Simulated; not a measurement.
Si built on the diamond prototype, relaxed with r2SCAN, was run in a plane-wave code under altered settings. All numbers are computed, without spin polarisation but where a row says otherwise.

```
CELL_PARAMETERS angstrom
0.00000 2.72212 2.72212
2.72212 0.00000 2.72212
2.72212 2.72212 0.00000
ATOMIC_POSITIONS crystal
Si 0.00000 0.00000 0.00000
Si 0.25000 0.25000 0.25000
```

The base run's other keys:
```yaml
kpoints:
  mp_grid: { grid: [6, 6, 6] }
hamiltonian:
  xc: pbe
scf:
  occupations: { method: fixed }
  n_extra_bands: 4
```

It takes 6 iterations with 749 plane waves at 420 eV and 16 k points, and leaves a mean stress of +1.38 GPa. The gap over this mesh is 0.720 eV. It ran on 4 threads of Arm Neoverse V1, on a shared host.

Outcomes, with energy and stress as changes against the base:
```csv
setting,outcome,ΔF (meV/atom),Δ mean stress (GPa),gap on the mesh (eV),iterations,wall time
scf.occupations: gaussian 0.001,converged,0.0,0.00,0.720,6,0.27 s
scf.mixing.beta: 1.0,converged,0.0,0.00,0.720,6,0.28 s
scf.occupations: gaussian 0.2,converged,0.0,0.00,0.720,6,0.27 s
"kpoints.mp_grid.grid: [2, 2, 2]",converged,+1258,+7.67,0.612,6,0.21 s
hamiltonian.dispersion: d4,converged,-329,-2.57,0.720,6,0.3 s
scf.n_extra_bands: 0,converged,0.0,0.00,0.720,6,0.26 s
scf.occupations: methfessel_paxton 0.001,converged,0.0,0.00,0.720,5,0.27 s
basis.xc_grid: 1,converged,0.0,0.00,0.720,6,0.27 s
scf.occupations: cold 0.5,converged,+4.7,-0.05,0.721,5,0.26 s
basis.ecutrho_ratio: 8,converged,0.0,0.00,0.720,6,0.32 s
accuracy: high,converged,0.0,0.00,0.720,6,0.31 s
hamiltonian.xc: lda,converged,–,-3.46,0.614,6,0.28 s
hamiltonian.xc: pbesol,converged,–,-1.85,0.604,6,0.31 s
scf.convergence.dr2_threshold: 0.0,refused,–,–,–,–,0.02 s
scf.max_iter: 5,converged,0.0,0.00,0.720,5,0.28 s
```
A dash marks a value that wasn't obtained or can't be compared. Stress is positive in compression. The base took 0.27 s.

- kpoints.mp_grid.grid: [2, 2, 2]. The free energy moves by +1258 meV an atom, the mean stress by +7.67 GPa and the gap on the mesh by -0.109 eV (to 0.612). The mesh is too coarse.
- hamiltonian.dispersion: d4. The free energy moves by -329 meV an atom, the mean stress by -2.57 GPa and the gap on the mesh by 0.000 eV (to 0.720). A pairwise correction adds to energy, forces and stress and leaves the bands alone.
- hamiltonian.xc: lda. The mean stress moves by -3.46 GPa and the gap on the mesh by -0.106 eV (to 0.614). It's another functional on the same cell, so totals aren't comparable.
- hamiltonian.xc: pbesol. The mean stress moves by -1.85 GPa and the gap on the mesh by -0.116 eV (to 0.604). It's another functional on the same cell, so totals aren't comparable.
- scf.convergence.dr2_threshold: 0.0. The program doesn't start. Error: invalid value for `scf.convergence.dr2_threshold`: must be finite and > 0; got 0 eV

Within 1 meV an atom, 0.1 GPa and 0.005 eV of the base stay: scf.occupations: gaussian 0.001; scf.mixing.beta: 1.0; scf.occupations: gaussian 0.2; scf.n_extra_bands: 0; scf.occupations: methfessel_paxton 0.001; basis.xc_grid: 1; basis.ecutrho_ratio: 8; accuracy: high; scf.max_iter: 5.
